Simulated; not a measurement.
## Structure search for Y3Zr2F

Theory: DFT PBE, scalar-relativistic, plane waves, PAW. All cells share a 420 eV cutoff and Γ-centred k meshes spaced at most about 0.3 Å⁻¹ (about 0.25 or finer for metals, 2π included). No spin polarisation.

Formation energies are uncorrected and refer to the elements' standard structures at the same level (F₂ as a molecule).

All energies are static (0 K, no zero-point motion). Larger cells and other orderings weren't all tried, so the list isn't exhaustive.

Invented guesses were relaxed alike, and ends that match in structure were merged. ΔE counts from the first row. Coordination counts Y or Zr atoms around F (for each partner element, those within 1.25 times its shortest distance or 1.15 times the sum of covalent radii, where it is the nearest in units of that sum or under 1.3; the shortest distance is added where it exceeds 1.18 times the sum of covalent radii). The ends were matched against large subsets of the Crystallography Open Database and the Materials Project, so a missing match doesn't prove that a structure is unreported.

```
#            reached from  type and space group  atoms  Å³/atom     coordination  ΔE (meV/atom)  gap on mesh (eV)  in databases
1    Zr2Al3Cr type (R-3m)        R-3m (No. 166)      6     24.8              F 6              0              0.00      no match
2             random cell      I4/mmm (No. 139)      6     31.2              F 2            522              0.00      no match
3             random cell      P6/mmm (No. 191)      6     41.5              F 2            598              0.00      no match
4  TbGa2Co3 type (P6/mmm)      P6/mmm (No. 191)      6     32.6  F 12 from 4.2 Å           1194              0.00      no match
```

The lowest: Space group R-3m (No. 166), trigonal, a = 6.848 Å, c = 10.974 Å. Y has 2 F at 2.69 Å, 2 Zr at 3.12 Å, 4 Y at 3.42 Å, 4 Zr at 3.64 Å and 4 Y at 4.16 Å; Zr has 1 Zr at 2.48 Å, 3 Y at 3.12 Å and 6 Y at 3.64 Å; around F lie 6 Y at 2.69 Å. Its energy over the elements is −0.47 eV/atom. Whether it is stable depends on the other phases of the system, which aren't compared here. An observed structure of this formula, if there is one, may be missing.

```yaml
crystal:
  lattice:
    - [3.42411, 1.97691, 3.65796]
    - [-3.42411, 1.97691, 3.65796]
    - [0.00000, -3.95382, 3.65796]
  atoms:
    - { symbol: Y, position: [0.00000, 0.50000, 0.00000] }
    - { symbol: Y, position: [0.50000, 0.00000, 0.00000] }
    - { symbol: Y, position: [0.00000, 0.00000, 0.50000] }
    - { symbol: Zr, position: [0.61297, 0.61297, 0.61297] }
    - { symbol: Zr, position: [0.38703, 0.38703, 0.38703] }
    - { symbol: F, position: [0.00000, 0.00000, 0.00000] }
```

The second: Space group I4/mmm (No. 139), tetragonal, a = 5.809 Å, c = 11.108 Å. Around Y on a site of symmetry 4mm lie 1 F at 2.08 Å, 4 Zr at 2.99 Å, 1 Y at 3.47 Å and 5 Y at 4.16–4.34 Å; Y on a site of symmetry 4/mmm has 2 Y at 3.47 Å and 8 Zr at 4.02 Å; Zr is surrounded by 4 Y at 2.99 Å; around F lie 2 Y at 2.08 Å. Counting Y or Zr atoms around F, the first has F 6 and the second has F 2. Cells relaxed within their symmetry can be saddle points. Some structure types and database cells were kept out of the candidates from the start, so a known form may be missing.
